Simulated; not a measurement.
Free-standing sheet of SiO2 (a trial structure of the 1H type):

```
Si O
1.0
     2.61499    0.00000    0.00000
    -1.30749    2.26464    0.00000
     0.00000    0.00000   32.00000
Si O
1 2
Cartesian
  0.0000 0.0000 16.0000
  0.0000 1.5098 17.0865
  0.0000 1.5098 14.9135
```

Method: DFT PBE+D3(BJ), scalar-relativistic, plane waves, PAW. Settings: cutoff 420 eV, Γ-centred mesh 12×12×1 on the computed 3-atom cell, Gaussian smearing of 0.02 eV; no spin polarisation. No periodic images along c.

Without a field its gap is 3.41 eV.

Problem. An external electric field is applied along +c with the atoms held. How do the gap, the energy and the largest force respond?

Solution.
```json
{"field (V/Å)": "-0.20", "gap": "3.41 eV", "ΔE (meV/cell)": "-2.0", "largest force (eV/Å)": "0.133"}
{"field (V/Å)": "+0.10", "gap": "3.41 eV", "ΔE (meV/cell)": "-0.5", "largest force (eV/Å)": "0.067"}
{"field (V/Å)": "+0.20", "gap": "3.41 eV", "ΔE (meV/cell)": "-2.0", "largest force (eV/Å)": "0.133"}
{"field (V/Å)": "+0.35", "gap": "3.41 eV", "ΔE (meV/cell)": "-6.3", "largest force (eV/Å)": "0.233"}
```

Cost: 5 runs of about 1.9 core-minutes in all, on AMD EPYC 7R43 (Zen 3), Arm Neoverse N1 (shared hosts).